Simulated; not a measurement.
**Relaxing cobalt (fcc)**

Method: DFT, LDA (PW92), plane waves (420 eV) with PAW, scalar-relativistic. The PAW files were generated under PBE, with cores re-solved for the functional.

k-point mesh 15×15×15, Fermi-Dirac smearing 0.1 eV, no spin polarisation. Cell and atoms relax.

Starting structure:

```
Co
1.0
     0.00000    1.76910    1.76910
     1.76910    0.00000    1.76910
     1.76910    1.76910    0.00000
Co
1
Direct
  0.00000 0.00000 0.00000
```

Q: The pressure at the start is -31.5 GPa. By how much does the volume change?

A: From 11.07 to 9.61 Å³ per atom, -13.2 %. The final cell has a = 3.375 Å.

Q: How much energy does the relaxation gain?

A: 164.7 meV per atom.

Spin polarisation is off here; a magnetic state may lie lower.

Run time: the run behind this took 3.6 s of wall time on 2 threads of Intel Xeon Platinum 8559C (Emerald Rapids). The host was shared with other jobs. The program was a development build.
